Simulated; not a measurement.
Consider a crystal of Nb3WC4 in space group P4/mmm (No. 123), with Nb on 1b and 2h; W on 1a; C on 2g, 1d and 1c. The guess for Nb3WC4 was proposed by analogy with related compounds.

These are results of DFT PBE, scalar-relativistic, plane waves, PAW, not measurements. Cutoff 420 eV, Γ-centred mesh, Gaussian smearing, no spin polarisation.

Energies over the elements count from the elements' standard structures at the same level, with no fitted energy shifts.

Question: Which cell and coordinates does it relax to?

Answer:

Space group P4/mmm (No. 123). a = 3.154 Å, b = 3.154 Å, c = 8.895 Å, α = 90.00°, β = 90.00°, γ = 90.00°
```
atom  site  symmetry       x       y       z
  Nb    1b     4/mmm  0.0000  0.0000  0.5000
  Nb    2h       4mm  0.5000  0.5000  0.7513
   W    1a     4/mmm  0.0000  0.0000  0.0000
   C    2g       4mm  0.0000  0.0000  0.7529
   C    1d     4/mmm  0.5000  0.5000  0.5000
   C    1c     4/mmm  0.5000  0.5000  0.0000
```

Nb on a site of symmetry 4/mmm has 6 C at 2.23–2.25 Å; Nb on a site of symmetry 4mm has 6 C at 2.21–2.23 Å, 4 W at 3.14 Å and 8 Nb at 3.15–3.16 Å; around W lie 6 C at 2.20–2.23 Å, 8 Nb at 3.14 Å and 4 W at 3.15 Å; C on a site of symmetry 4mm has 1 W at 2.20 Å and 5 Nb at 2.23–2.25 Å; 2 more sites not described. Another local minimum with the same sites may exist.

Question: And its energy and gap?

Answer: The formation energy is −0.34 eV/atom. The gap on the 10×10×4 mesh of the 8-atom cell is 0 eV (a metal).

The last run used Gaussian smearing of 0.10 eV. These runs have no spin–orbit coupling, which can matter for W. The reference form of C is held partly by dispersion forces, which this level lacks. Symmetry constrained the relaxation, so the result can be a saddle point. Another cell of the same search, in P6_3/mmc, lies 29 meV/atom lower, so this cell isn't the stable form at this level.

Wall time of the runs, where recorded: PBE single point (8 atoms), 19 s; PBE cell relaxation (3 runs, 8 to 16 atoms), 19 s to 2.2 min each. They ran on one thread of Arm Neoverse V2. Launch command: `dft run input.yaml --threads 1 --pin off --max-ram 2560MiB --backend cpu --events-out ev --progress --plain --runs-dir out`. The times give a sense of scale, and aren't a controlled comparison. The hosts were shared, and the program was a development build.
